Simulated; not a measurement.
The elements of this relaxed trial crystal are hidden behind letters.

```
lattice vectors (Å)
   5.7913    0.0000    0.0000
  -2.8956    5.0154    0.0000
   0.0000    0.0000    5.9443
fractional positions
X 0.0000 0.0000 0.2509
X 0.0000 0.0000 0.7491
X 0.3333 0.6667 0.5000
X 0.6667 0.3333 0.5000
Z 0.0000 0.5000 0.0000
Z 0.5000 0.0000 0.0000
Z 0.5000 0.5000 0.0000
```

These are results of DFT PBE, scalar-relativistic, plane waves, PAW, not measurements. Cutoff 420 eV, Γ-centred 6×6×6 mesh (7-atom cell), Gaussian smearing of 0.10 eV, no spin polarisation.

```
Space group                              : P6/mmm (No. 191)
Conventional cell                        : a = 5.791 Å, c = 5.944 Å
Volume per atom                          : 24.66 Å³
Density                                  : 6.66 g/cm³
Formation energy                         : +0.22 eV/atom
Gap on the 6×6×6 mesh of the 7-atom cell : 0 eV (a metal)
```

Energies are uncorrected and count from the elements' standard states at the same level.

Problem. X is a p-block element of period 5 and Z is a p-block element of period 4. Which elements are they?

Solution. X = Sn, Z = Ge, so the formula is Sn4Ge3. Density times volume gives a mean mass of 6.66 × 24.66/1.6605 = 98.9 u per atom, and this set has 99.0 u. Among the elements that the hints allow, noble gases aside, only these give it. Sn on a site of symmetry 6mm has 2 Sn at 2.96–2.98 Å, 6 Ge at 3.26 Å and 6 Sn at 3.66 Å; around Sn on a site of symmetry -6m2 lie 3 Sn at 3.34 Å, 6 Ge at 3.41 Å and 6 Sn at 3.66 Å; Ge is surrounded by 4 Ge at 2.90 Å and 8 Sn at 3.26–3.41 Å.

Symmetry constrained the relaxation, so the result can be a saddle point. Another cell of the same search, in R-3m, lies 76 meV/atom lower, so this cell isn't the stable form at this level.

Timing: 3 of the runs behind this (PBE cell relaxation; inputs of 7 atoms) needed 8.7 s to 3.9 min of wall time each, on one thread of AMD EPYC 9R45 (Zen 5). Launch command: `dft run input.yaml --threads 1 --pin off --max-ram 2560MiB --backend cpu --events-out ev --progress --plain --runs-dir out`. The hosts were shared with other jobs. The program was a development build.
